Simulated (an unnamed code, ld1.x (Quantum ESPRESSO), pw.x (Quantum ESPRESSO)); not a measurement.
Equation-of-state test of one PAW potential (Pt)

```json
{
  "Element": "Pt",
  "Generator": "ld1.x (Quantum ESPRESSO) 7.5",
  "Type": "PAW",
  "Functional": "PBE",
  "Relativity": "scalar-relativistic",
  "Frozen core": "[Kr] 4d10 4f14",
  "Valence charge": "18",
  "Reference configuration": "5s2 5p6 5d9 6s1 6p0",
  "Partial waves": "5s (bound): rcut 1.60, rcutus 1.90 bohr; 6s (bound): rcut 1.60, rcutus 1.90 bohr; 5p (bound): rcut 2.05, rcutus 2.25 bohr; 6p (bound, empty): rcut 2.05, rcutus 2.25 bohr; 5d (bound): rcut 1.20, rcutus 1.60 bohr; 5d channel at -0.1 Ry: rcut 1.20, rcutus 1.60 bohr",
  "Local potential": "all-electron potential smoothed inside 2.15 bohr (lloc = -1)",
  "Core correction": "Bessel-smoothed model core inside 1.55 bohr",
  "Augmentation charge": "BESSEL, radius 1.10 bohr"
}
```

Atomic tests: cutoffs needed: 40 Ry and 70 Ry (the cutoffs (Ry, on a coarse ladder) from which the occupation-weighted sum of valence levels, in a spherical-Bessel basis at the reference potential, stays within 10 and 1 mRy of its value at 400 Ry); ghost test: no extra level below or beside the all-electron valence levels (s, p, d, f tested) (spherical-Bessel basis up to 400 Ry, 20 bohr box); configuration tests: 1 of 7 tests not solved or not reliable.

Crystal test: fcc Pt in pw.x 7.5, no spin, 14³ k-points, Fermi–Dirac smearing 0.01 Ry, cutoffs 85/680 Ry. The reference is all-electron LAPW (unnamed code) with the same functional, mesh and smearing; V0 and B0 come from Birch–Murnaghan fits to the pressures at five volumes. Errors are pseudo minus all-electron; Δ is the rms difference of the E(V) curves that follow from these fits, minima aligned, over ±6 % about the mean V0. Mesh and smearing are coarse, so the numbers serve the comparison and aren't converged zero-temperature values; the lattice is a test structure that the element need not adopt.

| V (Å³/atom) | P all-electron (GPa) | P pseudo (GPa) |
| --- | --- | --- |
| 14.858 | 15.18 | 16.76 |
| 15.249 | 7.27 | 8.67 |
| 15.640 | 0.53 | 1.77 |
| 16.031 | -5.20 | -4.11 |
| 16.422 | -10.06 | -9.08 |

All-electron: a0 = 3.973 Å (V0 = 15.67 Å³/atom), B0 = 245.3 GPa.

Pseudopotential: mean pressure error (GPa): +1.26; a0 (Å): 3.979; a0 error (%): +0.16; B0 error (%): -0.4; Δ (meV/atom): 4.2. Atomic configuration tests: 1 of 7 tests not solved or not reliable.

Question: At the middle volume, how do free energy and pressure move when the wave cutoff is lowered (ecutrho held at 680 Ry)?

Answer:

```
cutoff (Ry)  shift of F (meV/atom)  shift of P (GPa)
         38                 +207.1            -15.62
         51                  +48.5             -0.35
         68                   +7.2             -0.69
```

The run at the middle volume (104 k-points, 8 iterations) took about 26 s on one core of a shared host (Neoverse-V2, 96 threads, 742 GiB, load 70).
